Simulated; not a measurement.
# KGaCl₄: 37Cl NMR of the central transition

Cell: a refined structure from the COD, ions relaxed with PBE at fixed cell.

Space group P2_1/c (No. 14); a = 7.2230, b = 10.4377, c = 11.4585 Å, β = 125.71°.

| site | Wyckoff | site symmetry | x | y | z |
| --- | --- | --- | --- | --- | --- |
| K | 4e | 1 | 0.0256 | 0.7036 | 0.2075 |
| Ga | 4e | 1 | 0.5714 | 0.4570 | 0.3159 |
| Cl9 | 4e | 1 | 0.2011 | 0.0771 | 0.6700 |
| Cl13 | 4e | 1 | 0.7451 | 0.2880 | 0.4532 |
| Cl17 | 4e | 1 | 0.2867 | 0.9788 | 0.3094 |
| Cl21 | 4e | 1 | 0.3802 | 0.3681 | 0.5629 |

One atom of each set is listed.

All values are calculated (DFT, r2SCAN, plane waves and PAW, scalar-relativistic, 500 eV cutoff, Γ-centred 5×3×3 k-points, Fermi–Dirac smearing 0.02 eV), not measured.

37Cl has I = 3/2 and Q = -63.93 mb (Pyykkö 2018); at 16.4 T its Larmor frequency is ν₀ = 57.0 MHz. Only the quadrupole interaction is simulated: positions count from each site's isotropic chemical shift, and shift anisotropy, dipolar and J coupling are left out.

Problem. Simulate the second-order pattern (static powder, Gaussian broadening 100 kHz) of site Cl21 (1 Ga at 2.19 Å; also 1 K at 3.25 Å).

Solution. The calculation gives C_Q = -27.8 MHz and η = 0.13, so ν_Q = 13.9 MHz and the centre of gravity lies at -5988 ppm (-341 kHz).

```tsv
offset (kHz)	height
-1384.2	1
-1289.2	24
-1194.2	62
-1099.2	78
-1004.2	100
-909.2	83
-814.2	65
-719.1	57
-624.1	52
-529.1	49
-434.1	47
-339.1	45
-244.1	45
-149.1	44
-54.1	43
40.9	37
136.0	37
231.0	40
326.0	44
421.0	53
516.0	77
611.0	87
706.0	28
801.0	1
```

At Cl21 V_zz points along its bond to Ga (within 1°).

With ν_Q/ν₀ up to 0.24, terms beyond second order are no longer negligible.

The largest force is 0.3 eV/Å, so the atoms aren't at the calculated equilibrium and relaxing them would move these values.

The run behind this (24 atoms in its input) took 39 s of wall time on 4 threads of Intel Xeon Platinum 8559C (Emerald Rapids). The command was `dft run input.yaml --threads 4 --pin off --max-ram 8192MiB --backend cpu --events-out ev --progress --plain --runs-dir out`. The host was shared, so the time is rough. The program was a development build.
